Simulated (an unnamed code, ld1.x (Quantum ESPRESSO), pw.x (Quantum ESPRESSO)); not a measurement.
# pw.x on fcc In: one setting changed

Potential: PAW, ld1.x (Quantum ESPRESSO) 7.5, PBEsol; core [Kr] 4d10, reference 5s2 5p1; waves: 5s (bound): rcut 2.00, rcutus 2.12 bohr; 5s channel at 0.45 Ry: rcut 2.00, rcutus 2.12 bohr; 5p (bound): rcut 2.65, rcutus 3.40 bohr; 5p channel at 3.25 Ry: rcut 2.65, rcutus 3.40 bohr; 5d channel at 0.4 Ry: rc 2.75 bohr; local part: the d channel; core correction: Bessel-smoothed model core inside 2.25 bohr; augmentation: PSQ, inside the norm-conserving radii.

The reference run (k-mesh 12³, cutoffs 40/320 Ry, Fermi–Dirac 0.01 Ry, mixing_beta 0.4, conv_thr 1e-9, no spin) gives -0.68 GPa at 25.699 Å³/atom, where all-electron LAPW gives -0.24 GPa. This run, with its own iteration cap, changes ecutwfc to 5, a wrong or extreme entry chosen on purpose.

```
&control
  calculation='scf', prefix='x', pseudo_dir='./', outdir='./tmp', tstress=.true., disk_io='none'
/
&system
  ibrav=0, nat=1, ntyp=1, ecutwfc=5, ecutrho=320, nbnd=8,
  occupations='smearing', smearing='fd', degauss=0.01
/
&electrons
  conv_thr=1e-09, mixing_beta=0.4, electron_maxstep=70
/
ATOMIC_SPECIES
In 1.0 In.UPF
CELL_PARAMETERS angstrom
  0.00000000 2.34222571 2.34222571
  2.34222571 0.00000000 2.34222571
  2.34222571 2.34222571 0.00000000
ATOMIC_POSITIONS crystal
In 0.0000 0.0000 0.0000
K_POINTS automatic
12 12 12 0 0 0
```

```bash
pw.x < In.scf.in > In.scf.out
```

How does the run end?

It converges in 5 iterations; the free energy moves by +247.3 meV/atom and the pressure by -2.12 GPa. The result is not a property of the crystal.

```
Message from routine setup:
     using ibrav=0 with symmetry is DISCOURAGED, use correct ibrav instead
     lattice parameter (alat)  =       6.2595  a.u.
     unit-cell volume          =     173.4254 (a.u.)^3
     number of electrons       =         3.00
     number of Kohn-Sham states=            8
     kinetic-energy cutoff     =       5.0000  Ry
     charge density cutoff     =     320.0000  Ry
     scf convergence threshold =      1.0E-09
     Exchange-correlation= SLA  PW   PSX  PSC
     number of k points=    72  Fermi-Dirac smearing, width (Ry)=  0.0100
     iteration #  1     ecut=     5.00 Ry     beta= 0.40
     total energy              =    -315.74094904 Ry
     estimated scf accuracy    <       0.00469592 Ry
     iteration #  2     ecut=     5.00 Ry     beta= 0.40
     total energy              =    -315.74030645 Ry
     estimated scf accuracy    <       0.00150109 Ry
     iteration #  3     ecut=     5.00 Ry     beta= 0.40
     total energy              =    -315.74035297 Ry
     estimated scf accuracy    <       0.00000189 Ry
     iteration #  4     ecut=     5.00 Ry     beta= 0.40
     total energy              =    -315.74035364 Ry
     estimated scf accuracy    <       0.00000004 Ry
     iteration #  5     ecut=     5.00 Ry     beta= 0.40
     the Fermi energy is     4.9293 ev
!    total energy              =    -315.74035400 Ry
     estimated scf accuracy    <          4.7E-10 Ry
     smearing contrib. (-TS)   =      -0.00200467 Ry
     convergence has been achieved in   5 iterations
          total   stress  (Ry/bohr**3)                   (kbar)     P=      -28.00
     Message from routine punch:
     Nothing written, as per user request (disk_io='none')
```

The run took about 0.9 s on one core of a shared host (Neoverse-V2, 192 threads, 742 GiB, load 37).
